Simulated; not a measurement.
**NiF2, rutile type: two electronic states of one cell**

An SCF can end in more than one state. Here NiF2, rutile type, a structure type of another compound, with these elements put in, is run from each state found earlier: which lies lowest, and what else changes?

Program: an electronic-structure code. Level of theory: DFT, PBE, with U_eff = 2.11 eV on Ni d, plane waves, PAW. These are calculated values, not measurements.

## 1. The cell

The structure is tetragonal, space group P4_2/mnm (No. 136). Conventional cell: a = 4.659 Å, b = 4.659 Å, c = 3.063 Å, α = 90.00°, β = 90.00°, γ = 90.00°. Around Ni (site symmetry mmm) lie 6 F at 2.00 Å. Around F (site symmetry m2m) lie 3 Ni at 2.00 Å.

Symmetry-reduced, conventional setting; the input below types the cell that was run:

```cif
data_structure
_symmetry_space_group_name_H-M 'P4_2/mnm'
_symmetry_Int_Tables_number 136
_cell_length_a 4.6591
_cell_length_b 4.6591
_cell_length_c 3.0627
_cell_angle_alpha 90.000
_cell_angle_beta 90.000
_cell_angle_gamma 90.000
_cell_volume 66.48
loop_
_atom_site_label
_atom_site_type_symbol
_atom_site_symmetry_multiplicity
_atom_site_Wyckoff_symbol
_atom_site_fract_x
_atom_site_fract_y
_atom_site_fract_z
_atom_site_occupancy
Ni1 Ni 2 a 0.00000 0.00000 0.00000 1
F1 F 4 f 0.30400 0.30400 0.00000 1
```

The states: A, Ni1 up, Ni2 up (collinear spin); B, Ni1 up, Ni2 down (collinear spin). Each run reads its own saved solution as saved_state.

## 2. State A: the run

The input, input.yaml:

```yaml
crystal:
  lattice:
    - [4.65914348, 0.0, 0.0]
    - [0.0, 4.65914348, 0.0]
    - [0.0, 0.0, 3.06269578]
  atoms:
    - { symbol: Ni, position: [0.0, 0.0, 0.0], spin: 2.0 }
    - { symbol: Ni, position: [0.5, 0.5, 0.5], spin: 2.0 }
    - { symbol: F, position: [0.304, 0.304, 0.0] }
    - { symbol: F, position: [0.696, 0.696, 0.0] }
    - { symbol: F, position: [0.804, 0.196, 0.5] }
    - { symbol: F, position: [0.196, 0.804, 0.5] }
kpoints:
  mp_grid: { grid: [5, 5, 8], shift: [0, 0, 0] }
magnetization:
  spin_polarized: true
scf:
  occupations: { method: fermi_dirac, width: 0.0328 }
  lower_state_search: "off"
  max_iter: 200
hamiltonian:
  pseudopotentials: { kind: paw }
  xc: pbe
  hubbard:
    projectors: all-electron-ortho-atomic
    sites: [{ species: Ni, l: d, u_eff: 2.11 }]
basis:
  ecutwfc: 420
  fft_grid_basis: typed
output:
  forces: true
  stress: true
  eigenvalues: true
  bader: true
  populations: true
  elf: true
  write_potential: true
  volumetric_format: npy
  dos:
    e_range: [-12, 8]
    de: 0.05
    projected: { site_lists: { F: [F], Ni: [Ni] } }
checkpoint:
  read: saved_state
```

## 4. State B: the run

Changes to input.yaml since step 2:

```diff
@@ -7,3 +7,3 @@
     - { symbol: Ni, position: [0.0, 0.0, 0.0], spin: 2.0 }
-    - { symbol: Ni, position: [0.5, 0.5, 0.5], spin: 2.0 }
+    - { symbol: Ni, position: [0.5, 0.5, 0.5], spin: -2.0 }
     - { symbol: F, position: [0.304, 0.304, 0.0] }
@@ -14,2 +14,16 @@
   mp_grid: { grid: [5, 5, 8], shift: [0, 0, 0] }
+  band_path:
+    path:
+      - [0.0, 0.0, 0.0]
+      - [0.0, 0.5, 0.0]
+      - [0.5, 0.5, 0.0]
+      - [0.0, 0.0, 0.0]
+      - [0.0, 0.0, 0.5]
+      - [0.0, 0.5, 0.5]
+      - [0.5, 0.5, 0.5]
+      - [0.0, 0.0, 0.5]
+      - [0.0, 0.5, 0.0]
+      - [0.0, 0.5, 0.5]
+      - [0.5, 0.5, 0.0]
+    npoints: 6
 magnetization:
```

(Steps that only read results are left out.)

Q: Predict the outcome of this session. Wanted: for each run, free energy; largest site moment; size of the net moment; gap; pressure; largest force.

**Answer**, as computed:

| state | free energy (meV/atom) | largest site moment (μB) | size of the net moment (μB/cell) | gap (eV) | pressure (GPa) | largest force (eV/Å) | SCF cycles |
| --- | --- | --- | --- | --- | --- | --- | --- |
| A | 14.1 | 1.71 | 4.00 | 2.26 | 6.3 | 0.09 | 11 |
| B | 0.0 | 1.67 | 0.00 | 2.83 | 5.8 | 0.12 | 10 |

State B lies lowest, 14.1 meV per atom under state A. Gaps that take in a band path and gaps read on the mesh alone aren't sampled alike. At the same volume their pressures differ by 0.5 GPa. Every run converged, so convergence alone does not show that a state is the lowest.

Keep in mind: gaps of Fe, Co and Ni magnets can come out low on these datasets.

Of two timed runs behind this (inputs of 6 atoms), the shorter took 73 s of wall time and the longer 82 s, on one thread (processor not recorded). The program was a development build.
